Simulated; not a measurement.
# Two states of NbCrF$_{6}$

```
CELL_PARAMETERS angstrom
5.62481 0.00000 0.00000
2.77933 -5.09782 0.00000
0.00000 0.00000 20.56841
ATOMIC_POSITIONS crystal
Nb 0.75293 0.65089 0.58674
Cr 0.37882 0.33992 0.47557
F 0.22062 0.17451 0.42136
F 0.06448 0.48539 0.53566
F 0.58782 0.49636 0.53468
F 0.73302 0.17386 0.42019
F 0.17988 0.74750 0.41326
F 0.59349 0.93860 0.54302
```

Method: r2SCAN, dipole correction along c with an applied field of -0.182 V/Å; PAW, plane waves to 500 eV, 4×4×1 (shifted by 0.5, 0.5, 0 steps) mesh, fermi-dirac occupations (width 0.1 eV), atoms fixed.

State A: Nb1 up, Cr2 up, F7 down (collinear spin). State B: Nb1 up, Cr2 down, F7 up (collinear spin).

**Question.** Compare the two self-consistent states.

**Answer.** They are level within 1 meV an atom.

| state | free energy (meV/atom) | largest moment in a small sphere (μB) | net moment (μB/cell) | gap on mesh (eV) | pressure (GPa) | largest force (eV/Å) |
| --- | --- | --- | --- | --- | --- | --- |
| A | 0.6 | 2.64 | 5.00 | 0.03 (under the smearing) | -0.4 | 7.20 |
| B | 0.0 | 2.62 | 0.05 | metal | -0.4 | 7.12 |

Origin: a slab in vacuum, so it need not be a known compound. Caveats: the exchange-correlation potential is rough where the density is thin; semilocal functionals often miss the gap of such magnets; the k mesh is coarse if the cell is a metal; atoms or cell far from equilibrium; stress is the mean over slab and vacuum.

Timing: of two timed runs behind this (inputs of 8 atoms), the shorter needed 3.8 min of wall time and the longer 6 min, on 4 threads (processor not recorded). The program was a development build.
